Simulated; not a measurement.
# Barriers and T(E) in Si/GaP/CoSi2, part 2 of 5

Aim: where the metal's Fermi level sits in the semiconductor's gap in Si/GaP/CoSi2, and what the stack passes. The semiconductor is Si diamond(111), undoped, with its far face capped by hydrogen, and the metal is CoSi2 fluorite(111), with GaP zinc blende(111) between them (whole bilayers). After relaxation the nearest pair at the metal is Si–Ga at 2.48 Å, along the normal. The common net has a side of 3.896 Å, which strains the semiconductor by +0.7 %, the layer between by +0.0 % and the metal by +2.8 %, against typed lattice constants near PBE's. The first steps treat the bulk crystals alone.

PBE DFT, plane waves, PAW files (the session's first sound run).

So far: Set-up; Layer spacing of the electrode, 6 atoms, electrode Si diamond(111).

### Step 3. Layer spacing of the electrode, 9 atoms, electrode CoSi2 fluorite(111)

System of this step: CoSi2. It takes space group R-3m (No. 166, trigonal). The conventional cell has a = 3.896 Å, b = 3.896 Å, c = 9.102 Å, α = 90.00°, β = 90.00°, γ = 120.00°. Nearest to Si lie 4 Co at 2.28 to 2.37 Å. Co has 8 Si at 2.28 to 2.37 Å nearest. Farther neighbours are not listed.

The electrode is held to the junction's net and relaxed along the normal; its spacing is used for the ideal lead layers.

The input, input.yaml:

```yaml
crystal:
  lattice:
    - [3.896, 0.0, 0.0]
    - [-1.948, 3.3740349731, 0.0]
    - [0.0, 0.0, 9.102198532]
  atoms:
    - { symbol: Si, position: [0.0, 0.0, 0.0] }
    - { symbol: Co, position: [0.3333333333, 0.6666666667, 0.0833333333] }
    - { symbol: Si, position: [0.6666666667, 0.3333333333, 0.1666666667] }
    - { symbol: Si, position: [0.3333333333, 0.6666666667, 0.3333333333] }
    - { symbol: Co, position: [0.6666666667, 0.3333333333, 0.4166666667] }
    - { symbol: Si, position: [0.0, 0.0, 0.5] }
    - { symbol: Si, position: [0.6666666667, 0.3333333333, 0.6666666667] }
    - { symbol: Co, position: [0.0, 0.0, 0.75] }
    - { symbol: Si, position: [0.3333333333, 0.6666666667, 0.8333333333] }
kpoints:
  mp_grid: { grid: [12, 12, 3] }
scf:
  occupations: { method: fermi_dirac, width: 0.1 }
  max_iter: 150
hamiltonian:
  xc: pbe
relax:
  f_tol: 0.01
  max_steps: 40
  cell: { fix: [a, b, angles] }
```

Run with:

```bash
$ dft run input.yaml --threads 8 --pin off --max-ram 24576MiB --backend cpu --events-out ev --progress --plain --runs-dir out
```

Numbers of over 12 decimals in the logs are rounded to 6 here.

The program printed:

```text
[...]
Crystal: 9 atoms, lattice volume = 119.651 Å³
Basis set: ecut = 420 eV, 2359 PW (Γ), exchange–correlation on 54×54×128 points (8 copies of the dense FFT grid, shifted against one another)
Bands: 47, of which v1, the nominal top of the filled ones, is band 38 counted from 1 (37 counted from 0)
Symmetry: 36 space group operations
[...]
k-points: 50 of 432
[...]
SCF iter   1: F=—  HF=-19197.361791 eV  |F-HF|=—  |Δ(HF+E_count)|=         —  Δρ=3.35e-3  dr2=1.39e-2  ethr=1.77e-3  ⟨swp⟩=7.4  Hψ=9869  notcnv=0  defer=10
[...]
SCF iter   8: F=-19197.362935 eV  HF=-19197.362935 eV  |F-HF|=9.28e-8  |Δ(HF+E_count)|=   4.67e-8  Δρ=1.11e-5  dr2=9.63e-8  ethr=9.00e-11  ⟨swp⟩=4.0  Hψ=7553  notcnv=0
SCF 1 converged in 8 iterations: F = -19197.362935 eV  dr2 = 9.63e-8
[...]
relax step   1: F+E_penalty+E_count = -19197.36293509 eV  Δ(F+E_penalty+E_count) = +0.000e0 eV  max|allowed force component| = 4.585e-1 eV/Å  Δτ_max = 0.0000 Å  P = -5.328 GPa  Ω = 119.651 Å³  fix = [a, b, alpha, beta, gamma]  reactions: a -10.026, b -10.026 GPa  (8 SCF iters, dr2 threshold 1.00e-7 eV, accepted)
Crystal: 9 atoms, lattice volume = 119.784 Å³
[...]
SCF iter   6: F=-19197.397410 eV  HF=-19197.397410 eV  |F-HF|=4.16e-9  |Δ(HF+E_count)|=   5.28e-9  Δρ=2.83e-6  dr2=1.27e-8  ethr=1.54e-10  ⟨swp⟩=1.4  Hψ=7062  notcnv=0
SCF 2 converged in 6 iterations: F = -19197.397410 eV  dr2 = 1.27e-8
relax step   2: F+E_penalty+E_count = -19197.39741048 eV  Δ(F+E_penalty+E_count) = -3.448e-2 eV  max|allowed force component| = 2.755e-1 eV/Å  Δτ_max = 0.0145 Å  P = -5.690 GPa  Ω = 119.784 Å³  energy of the carried Pulay correction = -5.588e-5 eV  fix = [a, b, alpha, beta, gamma]  reactions: a -9.673, b -9.673 GPa  (6 SCF iters, dr2 threshold 9.00e-7 eV, accepted)
Crystal: 9 atoms, lattice volume = 119.852 Å³
[...]
SCF iter   6: F=-19197.417574 eV  HF=-19197.417574 eV  |F-HF|=1.87e-9  |Δ(HF+E_count)|=   2.22e-8  Δρ=3.03e-6  dr2=8.39e-9  ethr=1.10e-10  ⟨swp⟩=1.9  Hψ=7088  notcnv=0
SCF 3 converged in 6 iterations: F = -19197.417574 eV  dr2 = 8.39e-9
relax step   3: F+E_penalty+E_count = -19197.41757406 eV  Δ(F+E_penalty+E_count) = -2.016e-2 eV  max|allowed force component| = 2.088e-3 eV/Å  Δτ_max = 0.0239 Å  P = -5.931 GPa  Ω = 119.852 Å³  energy of the carried Pulay correction = -8.461e-5 eV  fix = [a, b, alpha, beta, gamma]  reactions: a -8.949, b -8.949 GPa  (6 SCF iters, dr2 threshold 9.00e-7 eV, accepted)
[...]
relax step   4: F+E_penalty+E_count = -19197.41756404 eV  Δ(F+E_penalty+E_count) = +1.002e-5 eV  max|allowed force component| = 3.422e-4 eV/Å  Δτ_max = 0.0002 Å  P = -5.992 GPa  Ω = 119.899 Å³  energy of the carried Pulay correction = -1.044e-4 eV  fix = [a, b, alpha, beta, gamma]  reactions: a -8.973, b -8.973 GPa  (6 SCF iters, dr2 threshold 2.73e-8 eV, accepted)
[...]
SCF iter   1: F=—  HF=-19197.417632 eV  |F-HF|=—  |Δ(HF+E_count)|=         —  Δρ=9.34e-5  dr2=2.22e-7  ethr=4.78e-6  ⟨swp⟩=2.8  Hψ=14537  notcnv=0
eigensolver tolerance schedule: the retry pair's looser diagonalisation over-reported the residual by 16150.98 of it (diagonalisation noise at an unbounded share of the residual, at the tolerance the schedule requests for it); recorded, not acted on — ethr = c·dr2/N_el stays at c = 1.0e-1
[...]
SCF iter   2: F=—  HF=-19197.417651 eV  |F-HF|=—  |Δ(HF+E_count)|=   1.97e-5  Δρ=4.77e-5  dr2=7.14e-8  ethr=2.96e-10  ⟨swp⟩=3.1  Hψ=5289  notcnv=0
[...]
SCF iter   6: F=-19197.417667 eV  HF=-19197.417667 eV  |F-HF|=3.64e-12  |Δ(HF+E_count)|=  1.09e-10  Δρ=1.29e-7  dr2=1.31e-11  ethr=1.00e-12  ⟨swp⟩=4.0  Hψ=7423  notcnv=0
SCF 5 converged in 6 iterations: F = -19197.417667 eV  dr2 = 1.31e-11
relax step   5: F+E_penalty+E_count = -19197.41766697 eV  Δ(F+E_penalty+E_count) = -1.029e-4 eV  max|allowed force component| = 3.344e-4 eV/Å  Δτ_max = 0.0000 Å  P = -5.991 GPa  Ω = 119.899 Å³  fix = [a, b, alpha, beta, gamma]  reactions: a -8.974, b -8.974 GPa  stress off target by 2.64e-2 GPa on what of the cell is left free  SCF on the basis re-selected at this cell (its energy is not comparable with the rows above)  (6 SCF iters)
[...]
SCF converged after 6 iterations
Free energy (F): -19197.417667 eV
[...]
Internal energy: -19197.311259 eV  (E = F + TS)
E sigma→0 (E₀):  -19197.364463 eV
Entropy (-TS):   -0.106408 eV (-11.823 meV/atom)
Fermi energy:    12.250023 eV
[...]
--- Forces (eV/Å), atoms counted from 1 ---
  atom   1  Si    -0.00000000     0.00000000     0.00033441
  atom   2  Co     0.00000000     0.00000000     0.00000000
  atom   3  Si     0.00000000    -0.00000000    -0.00033441
  atom   4  Si    -0.00000000     0.00000000     0.00033441
  atom   5  Co     0.00000000     0.00000000     0.00000000
  atom   6  Si     0.00000000    -0.00000000    -0.00033441
  atom   7  Si    -0.00000000     0.00000000     0.00033441
  atom   8  Co     0.00000000     0.00000000     0.00000000
  atom   9  Si     0.00000000    -0.00000000    -0.00033441
  max |Σ_I F_I| component: 4.32e-17 eV/Å
--- Stress (GPa, compression-positive) ---
       -8.973703      -0.000000       0.000000
       -0.000000      -8.973703       0.000000
        0.000000       0.000000      -0.026423
  P = ⅓ Tr σ = -5.9913 GPa (-59.913 kbar)
--- Relaxed structure (4 steps of the walk, 4 accepted, 1 SCFs on fresh bases) ---
[...]
cell:  # Å, volume = 119.8990 Å³
    - [3.896000, 0, 0]
    - [-1.948000, 3.374035, 0]
    - [0, 0, 9.121096]
  atoms:
    - { symbol: Si, position: [-7.254774888554462e-19, 0, 0.00419544] }
    - { symbol: Co, position: [0.333333, 0.666667, 0.083333] }
    - { symbol: Si, position: [0.666667, 0.333333, 0.162471] }
    - { symbol: Si, position: [0.333333, 0.666667, 0.337529] }
    - { symbol: Co, position: [0.666667, 0.333333, 0.416667] }
    - { symbol: Si, position: [7.254774888554462e-19, 0, 0.495805] }
    - { symbol: Si, position: [0.666667, 0.333333, 0.670862] }
    - { symbol: Co, position: [0, 0, 0.750000] }
    - { symbol: Si, position: [0.333333, 0.666667, 0.829138] }
```

Run time: 9.5 s. Hardware: 8 threads of Arm Neoverse V2, shared host; peak memory 0.73 GiB.

This run has no spin polarisation, although Co can carry a moment.

The steps of the relaxation:

| step | energy less that of the first step (eV) | largest force component (eV/Å) | pressure (GPa) | volume (Å³) |
| --- | --- | --- | --- | --- |
| 1 | 0.0000 | 0.4585 | -5.33 | 119.65 |
| 2 | -0.0345 | 0.2755 | -5.69 | 119.78 |
| 3 | -0.0546 | 0.0021 | -5.93 | 119.85 |
| 4 | -0.0546 | 0.0003 | -5.99 | 119.90 |
| 5* | -0.0547 | 0.0003 | -5.99 | 119.90 |

Relaxation steps marked * repeat the geometry before them on a plane-wave basis chosen anew for their cell, so energy and pressure can jump there.

The run keeps the 36 symmetry operations that it works with, so distortions that break them were not tested.

| conventional cell, symmetrised | before | after | change |
| --- | --- | --- | --- |
| a (Å) | 3.896 | 3.896 | -0.0 % |
| b (Å) | 3.896 | 3.896 | -0.0 % |
| c (Å) | 9.102 | 9.121 | +0.2 % |
| volume (Å³/atom) | 13.29 | 13.32 | +0.2 % |

The atoms that moved most (Å, as changes of fractional coordinates times the final cell):

| atom | dx | dy | dz | length |
| --- | --- | --- | --- | --- |
| Si4 | 0.000 | 0.000 | 0.038 | 0.038 |
| Si3 | 0.000 | 0.000 | -0.038 | 0.038 |
| Si7 | 0.000 | 0.000 | 0.038 | 0.038 |
| Si1 | 0.000 | 0.000 | 0.038 | 0.038 |
| Si6 | 0.000 | 0.000 | -0.038 | 0.038 |
| Si9 | 0.000 | 0.000 | -0.038 | 0.038 |

Numbers from this step:

* free energy: -19197.4177 eV
* Fermi energy: 12.25 eV
* pressure: -5.991 GPa

The relaxation ends with a largest force component of 3.3e-4 eV/Å.

### Step 4. Relaxing the interfaces

System of this step: Si/GaP/CoSi2. The cell holds 18 atoms: 9 Si, 3 P, 3 Ga, 2 Co and 1 H. Its edges and angles: a = 3.896 Å, b = 3.896 Å, c = 38.630 Å, α = 90.0°, β = 90.0°, γ = 120.0°. Vacuum lies along c.

The bonds at the contact set its dipole, and with it the barrier heights, so the interface is relaxed first in a short slab. The dipole correction removes the field between the unlike outer faces.

The input, input.yaml:

```yaml
crystal:
  lattice:
    - [3.896, 0.0, 0.0]
    - [-1.948, 3.3740349731, 0.0]
    - [0.0, 0.0, 38.6300553625]
  atoms:
    - { symbol: Si, position: [0.0, 0.0, 0.2070926362] }
    - { symbol: Si, position: [0.33333333, 0.66666667, 0.2274267429] }
    - { symbol: Si, position: [0.33333333, 0.66666667, 0.2884290632] }
    - { symbol: Si, position: [0.66666667, 0.33333333, 0.3087631699] }
    - { symbol: Si, position: [0.66666667, 0.33333333, 0.3697654901] }
    - { symbol: Si, position: [0.0, 0.0, 0.3900995969] }
    - { symbol: P, position: [0.0, 0.0, 0.4478266692] }
    - { symbol: Ga, position: [0.33333333, 0.66666667, 0.4684148516] }
    - { symbol: P, position: [0.33333333, 0.66666667, 0.5301793986] }
    - { symbol: Ga, position: [0.66666667, 0.33333333, 0.550767581] }
    - { symbol: P, position: [0.66666667, 0.33333333, 0.612532128] }
    - { symbol: Ga, position: [0.0, 0.0, 0.6331203104] }
    - { symbol: Si, position: [0.0, 0.0, 0.6947303696] }
    - { symbol: Co, position: [0.33333333, 0.66666667, 0.7143657685] }
    - { symbol: Si, position: [0.66666667, 0.33333333, 0.7340011673] }
    - { symbol: Si, position: [0.33333333, 0.66666667, 0.773271965] }
    - { symbol: Co, position: [0.66666667, 0.33333333, 0.7929073638] }
    - { symbol: H, position: [0.0, 0.0, 0.1682627669] }
kpoints:
  mp_grid: { grid: [8, 8, 1] }
scf:
  occupations: { method: fermi_dirac, width: 0.1 }
  max_iter: 150
hamiltonian:
  xc: pbe
efield:
  axis: 3
  dipole_correction: true
relax:
  f_tol: 0.04
  max_steps: 60
output:
  forces: true
```

The program printed:

```text
[...]
Crystal: 18 atoms, lattice volume = 507.801 Å³
Basis set: ecut = 420 eV, 10053 PW (Γ), exchange–correlation on 54×54×540 points (8 copies of the dense FFT grid, shifted against one another)
Bands: 81, of which v1, the nominal top of the filled ones, is band 63 counted from 1 (62 counted from 0)
Symmetry: 6 space group operations
[...]
k-points: 10 of 64 (time reversal used)
[...]
SCF iter   1: F=—  HF=-29608.251535 eV  |F-HF|=—  |Δ(HF+E_count)|=         —  Δρ=5.13e-3  dr2=1.28e0  ethr=1.77e-3  p=-0.023 e·Å  D=-8.16e-3 V/Å  ΔV_dip=0.32 eV  dr2_dipole=5.23e-1  V_vac-E_F(+/−)=3.88/3.56 eV  ⟨swp⟩=9.9  Hψ=4291  notcnv=0  defer=7
efield: sawtooth ramp at fractional position 0.9306 (placed from the atoms, in the widest stretch of the axis that holds none; the zero of the levels goes with the place), width 0.1000; the density the first Hamiltonian is built on has a dipole p = -0.023 e·Å; the dipole correction subtracts the counter field D = -8.16e-3 V/Å, which shifts the + side's vacuum level by +0.32 eV against the − side's; the planar-averaged density in the ramp window peaks in size at 6.3e-5 e/Å³
[...]
SCF iter   2: F=—  HF=-29608.404498 eV  |F-HF|=—  |Δ(HF+E_count)|=   1.53e-1  Δρ=7.82e-3  dr2=4.06e0  ethr=1.03e-3  p=0.082 e·Å  D=2.91e-2 V/Å  ΔV_dip=-1.12 eV  dr2_dipole=6.28e-1  V_vac-E_F(+/−)=3.98/5.10 eV  ⟨swp⟩=4.1  Hψ=1331  notcnv=0  defer=23  recentre
[...]
SCF iter   8: F=-29608.216460 eV  HF=-29608.216459 eV  |F-HF|=9.04e-7  |Δ(HF+E_count)|=   4.02e-5  Δρ=2.24e-5  dr2=7.70e-6  ethr=3.20e-8  p=-0.007 e·Å  D=-2.66e-3 V/Å  ΔV_dip=0.10 eV  dr2_dipole=2.80e-6  V_vac-E_F(+/−)=3.98/3.87 eV  ⟨swp⟩=4.3  Hψ=2458  notcnv=0
WARN: efield: at this solve's end the planar-averaged density reaches 1.44e-5 e/Å³ inside the ramp window [0.9047, 0.0565] (bound 1e-5 e/Å³); by the running means of the window's planes the mean density over a ramp is at most 1.35e-5 e/Å³, which is held to the bound (the quickstart, § The vacuum guard, A window that rings); the window's nearer edge stands 4.32 Å from this solve's nearest atom along the axis. Its work [...]
SCF 1 converged in 8 iterations: F = -29608.216460 eV  dr2 = 7.70e-6
[...]
relax step   1: F+E_penalty+E_count = -29608.21646017 eV  Δ(F+E_penalty+E_count) = +0.000e0 eV  max|allowed force component| = 1.560e0 eV/Å  Δτ_max = 0.0000 Å  (8 SCF iters, dr2 threshold 4.00e-5 eV, accepted)
[...]
SCF iter   1: F=—  HF=-29608.546439 eV  |F-HF|=—  |Δ(HF+E_count)|=         —  Δρ=1.36e-2  dr2=1.63e0  ethr=1.31e-3  p=-0.007 e·Å  D=-2.66e-3 V/Å  ΔV_dip=0.10 eV  dr2_dipole=4.28e-1  V_vac-E_F(+/−)=3.95/3.85 eV  ⟨swp⟩=1.9  Hψ=3056  notcnv=0  defer=14
efield: sawtooth ramp at fractional position 0.9306 (handed on by an earlier solve), width 0.1000; the density the first Hamiltonian is built on has a dipole p = -0.007 e·Å; the dipole correction subtracts the counter field D = -2.66e-3 V/Å, which shifts the + side's vacuum level by +0.10 eV against the − side's; the planar-averaged density in the ramp window peaks in size at 1.5e-5 e/Å³
[...]
SCF iter   2: F=—  HF=-29608.518326 eV  |F-HF|=—  |Δ(HF+E_count)|=   2.81e-2  Δρ=9.96e-3  dr2=5.25e-1  ethr=1.30e-3  p=-0.011 e·Å  D=-3.95e-3 V/Å  ΔV_dip=0.15 eV  dr2_dipole=1.19e-3  V_vac-E_F(+/−)=3.88/3.73 eV  ⟨swp⟩=3.2  Hψ=1291  notcnv=0  defer=14
[...]
SCF iter   8: F=-29608.478938 eV  HF=-29608.478954 eV  |F-HF|=1.68e-5  |Δ(HF+E_count)|=   5.09e-6  Δρ=7.92e-5  dr2=2.97e-5  ethr=2.84e-8  p=-0.005 e·Å  D=-1.68e-3 V/Å  ΔV_dip=0.06 eV  dr2_dipole=6.19e-7  V_vac-E_F(+/−)=4.03/3.97 eV  ⟨swp⟩=4.0  Hψ=2427  notcnv=0
SCF 2 converged in 8 iterations: F = -29608.478938 eV  dr2 = 2.97e-5
relax step   2: F+E_penalty+E_count = -29608.47893750 eV  Δ(F+E_penalty+E_count) = -2.625e-1 eV  max|allowed force component| = 7.042e-1 eV/Å  Δτ_max = 0.1275 Å  (8 SCF iters, dr2 threshold 1.00e-4 eV, accepted)
[...]
SCF iter   8: F=-29608.537577 eV  HF=-29608.537576 eV  |F-HF|=1.28e-6  |Δ(HF+E_count)|=   8.10e-6  Δρ=5.16e-5  dr2=1.47e-5  ethr=2.48e-8  p=-0.015 e·Å  D=-5.44e-3 V/Å  ΔV_dip=0.21 eV  dr2_dipole=2.67e-6  V_vac-E_F(+/−)=4.14/3.93 eV  ⟨swp⟩=5.0  Hψ=2689  notcnv=0
SCF 3 converged in 8 iterations: F = -29608.537577 eV  dr2 = 1.47e-5
relax step   3: F+E_penalty+E_count = -29608.53757715 eV  Δ(F+E_penalty+E_count) = -5.864e-2 eV  max|allowed force component| = 2.968e-1 eV/Å  Δτ_max = 0.1693 Å  (8 SCF iters, dr2 threshold 3.10e-5 eV, accepted)
[...]
relax step   4: F+E_penalty+E_count = -29608.54946463 eV  Δ(F+E_penalty+E_count) = -1.189e-2 eV  max|allowed force component| = 3.427e-2 eV/Å  Δτ_max = 0.0448 Å  (7 SCF iters, dr2 threshold 1.57e-5 eV, accepted)
[...]
SCF iter   4: F=-29608.549467 eV  HF=-29608.549467 eV  |F-HF|=6.33e-9  |Δ(HF+E_count)|=   6.81e-8  Δρ=1.18e-6  dr2=2.50e-8  ethr=8.00e-11  p=-0.013 e·Å  D=-4.58e-3 V/Å  ΔV_dip=0.18 eV  dr2_dipole=3.45e-10  V_vac-E_F(+/−)=4.14/3.96 eV  ⟨swp⟩=4.0  Hψ=3153  notcnv=0
SCF 5 converged in 4 iterations: F = -29608.549467 eV  dr2 = 2.50e-8
relax step   5: F+E_penalty+E_count = -29608.54946719 eV  Δ(F+E_penalty+E_count) = -2.566e-6 eV  max|allowed force component| = 3.435e-2 eV/Å  Δτ_max = 0.0000 Å  (4 SCF iters, accepted)
SCF converged after 4 iterations
Free energy (F): -29608.549467 eV
[...]
Internal energy: -29608.431573 eV  (E = F + TS)
E sigma→0 (E₀):  -29608.490520 eV
Entropy (-TS):   -0.117894 eV (-6.550 meV/atom)
Fermi energy:    3.662968 eV
Dipole field:    D = -0.004564 V/Å  (p = -0.012808 e·Å, saw-weighted, corrected)
Work function:   Φ+ = 4.1378 eV   Φ− = 3.9615 eV
Levels:          The Fermi level and band energies are counted from a zero that moves with the ramp; work functions are not
[...]
--- Forces (eV/Å), atoms counted from 1 ---
  atom   1  Si    -0.00000000     0.00000000    -0.03434824
  atom   2  Si     0.00000000    -0.00000000     0.01753026
  atom   3  Si     0.00000000     0.00000000     0.00893169
  atom   4  Si     0.00000000    -0.00000000     0.00647966
  atom   5  Si    -0.00000000     0.00000000    -0.00108476
  atom   6  Si     0.00000000    -0.00000000     0.00185113
  atom   7  P     -0.00000000     0.00000000     0.00318422
  atom   8  Ga     0.00000000    -0.00000000    -0.00411193
  atom   9  P     -0.00000000     0.00000000     0.00373929
  atom  10  Ga     0.00000000    -0.00000000    -0.00449366
  atom  11  P     -0.00000000     0.00000000     0.00560774
  atom  12  Ga     0.00000000    -0.00000000     0.00312172
  atom  13  Si     0.00000000     0.00000000    -0.00925366
  atom  14  Co     0.00000000    -0.00000000    -0.02671277
  atom  15  Si     0.00000000    -0.00000000     0.00441607
  atom  16  Si    -0.00000000     0.00000000     0.03051844
  atom  17  Co    -0.00000000     0.00000000    -0.00289189
  atom  18  H      0.00000000    -0.00000000    -0.00252894
  max |Σ_I F_I| component: 4.56e-5 eV/Å
--- Relaxed structure (5 steps of the walk, 5 accepted, 0 SCFs on fresh bases) ---
  F+E_penalty+E_count = -29608.54946719 eV   max|allowed force component| = 3.435e-2 eV/Å
  atoms:
    - { symbol: Si, position: [-7.046664006827752e-19, 0, 0.209013] }
    - { symbol: Si, position: [0.333333, 0.666667, 0.228168] }
    - { symbol: Si, position: [0.333333, 0.666667, 0.289346] }
    - { symbol: Si, position: [0.666667, 0.333333, 0.308965] }
    - { symbol: Si, position: [0.666667, 0.333333, 0.370187] }
    - { symbol: Si, position: [2.7070040901562527e-19, 0, 0.389362] }
    - { symbol: P, position: [-2.5064217001273445e-19, 0, 0.448510] }
    - { symbol: Ga, position: [0.333333, 0.666667, 0.469534] }
    - { symbol: P, position: [0.333333, 0.666667, 0.530558] }
    - { symbol: Ga, position: [0.666667, 0.333333, 0.551702] }
    - { symbol: P, position: [0.666667, 0.333333, 0.612744] }
    - { symbol: Ga, position: [-3.0458905756794917e-19, 0, 0.633950] }
    - { symbol: Si, position: [-1.2110273035446756e-18, 0, 0.698031] }
    - { symbol: Co, position: [0.333333, 0.666667, 0.713131] }
    - { symbol: Si, position: [0.666667, 0.333333, 0.729583] }
    - { symbol: Si, position: [0.333333, 0.666667, 0.772737] }
    - { symbol: Co, position: [0.666667, 0.333333, 0.786383] }
    - { symbol: H, position: [-6.564709004566581e-19, 0, 0.170052] }
```

Run time: 23 s. Hardware: 8 threads; peak memory 1.9 GiB.

Step by step:

| step | energy less that of the first step (eV) | largest force component (eV/Å) |
| --- | --- | --- |
| 1 | 0.0000 | 1.5603 |
| 2 | -0.2625 | 0.7042 |
| 3 | -0.3211 | 0.2968 |
| 4 | -0.3330 | 0.0343 |
| 5 | -0.3330 | 0.0343 |

The run keeps the 6 symmetry operations that it works with, so distortions that break them were not tested.

The atoms that moved most (Å):

| atom | dx | dy | dz | length |
| --- | --- | --- | --- | --- |
| Co17 | 0.000 | 0.000 | -0.252 | 0.252 |
| Si15 | 0.000 | 0.000 | -0.171 | 0.171 |
| Si13 | 0.000 | 0.000 | 0.127 | 0.127 |
| Si1 | 0.000 | 0.000 | 0.074 | 0.074 |
| H18 | 0.000 | 0.000 | 0.069 | 0.069 |
| Co14 | 0.000 | 0.000 | -0.048 | 0.048 |
| Ga8 | 0.000 | 0.000 | 0.043 | 0.043 |
| Ga10 | 0.000 | 0.000 | 0.036 | 0.036 |

The relaxed structure:

```cif
data_structure
_symmetry_space_group_name_H-M 'P 1'
_symmetry_Int_Tables_number 1
_cell_length_a 3.8960
_cell_length_b 3.8960
_cell_length_c 38.6301
_cell_angle_alpha 90.000
_cell_angle_beta 90.000
_cell_angle_gamma 120.000
_cell_volume 507.80
loop_
_atom_site_label
_atom_site_type_symbol
_atom_site_fract_x
_atom_site_fract_y
_atom_site_fract_z
_atom_site_occupancy
Si1 Si 0.00000 0.00000 0.20901 1
Si2 Si 0.33333 0.66667 0.22817 1
Si3 Si 0.33333 0.66667 0.28935 1
Si4 Si 0.66667 0.33333 0.30897 1
Si5 Si 0.66667 0.33333 0.37019 1
Si6 Si 0.00000 0.00000 0.38936 1
P7 P 0.00000 0.00000 0.44851 1
Ga8 Ga 0.33333 0.66667 0.46953 1
P9 P 0.33333 0.66667 0.53056 1
Ga10 Ga 0.66667 0.33333 0.55170 1
P11 P 0.66667 0.33333 0.61274 1
Ga12 Ga 0.00000 0.00000 0.63395 1
Si13 Si 0.00000 0.00000 0.69803 1
Co14 Co 0.33333 0.66667 0.71313 1
Si15 Si 0.66667 0.33333 0.72958 1
Si16 Si 0.33333 0.66667 0.77274 1
Co17 Co 0.66667 0.33333 0.78638 1
H18 H 0.00000 0.00000 0.17005 1
```

Numbers from this step:

- free energy: -29608.5495 eV
- Fermi energy: 3.663 eV

The largest force component on a free atom ends at 0.034 eV/Å. At one or more of this run's solves the program warned of density in the dipole ramp over its bound, where dipole, forces and levels can be off.

[end of part 2 of 5]

[Logs are printed without paths, hosts, clocks, repeated set-up lines and the standing remarks that a program may print on its own settings, such as how far it seeks lower states.]

[Hosts, paths, dates, database ids (printed as entryN), source tags and the programs' standing remarks are cut or masked in the printed files.]
